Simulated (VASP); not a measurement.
Crystal: CrBr2.

```
Cr Br
1.0
     1.96730    3.40746    0.00000
    -5.90190    3.40746    0.00000
     0.00000    0.00000    6.34732
Cr Br
2 4
Direct
  0.00000 0.00000 0.00000
  0.50000 0.50000 0.00000
  0.50000 0.16667 0.25200
  0.00000 0.66667 0.25200
  0.50000 0.83333 0.74800
  0.00000 0.33333 0.74800
```

Measurements of this composition are mostly on another form, of space group No. 12.

Base run:

| Item | Value |
| --- | --- |
| Program | VASP 6.6.1 |
| Functional | r2SCAN |
| Potentials or basis | VASP PAW PBE potentials, release 64 (Cr_pv, Br) |
| Cutoff | 520 eV |
| k mesh | 5 × 3 × 3 |
| Occupations | gaussian, width 0.05 eV |
| Spin | collinear spin, antiferromagnetic start |
| Starting moments | [3.0, -3.0, 0.0, 0.0, 0.0, 0.0] μB |

Its results: band gap on the k mesh 0.17 eV; pressure -4.2 GPa; net moment 0.00 μB per cell; site moments Cr +3.75, -3.75; Br +0.04, -0.04 μB; largest force 0.998 eV/Å.

Question: The run is repeated on the same cell with these changes: hubbard terms from none to Cr d U = 8 eV. What comes out?

Answer: Band gap on the k mesh 3.30 eV; pressure -1.2 GPa; net moment 0.00 μB per cell; site moments Cr +3.86, -3.86; Br +0.01, -0.01 μB; largest force 0.552 eV/Å.

The U term pushes filled and empty states of the shell apart.

Caveats: the PAW data sets were made with another functional, which shifts forces and pressure a little; an odd mesh through Γ misses points on the zone boundary, where band edges often lie.

Not every run made on this cell is shown here.

Wall-clock times with 6 atoms in the input: r2SCAN single point, 6.4 min; r2SCAN+U single point, 9 min. They ran on one MPI rank of Intel Xeon 6975P-C (Granite Rapids). Launch command: `mpirun -np 1 vasp_std > vasp.out`. This isn't a like-for-like benchmark. The hosts were shared, so the times are rough.
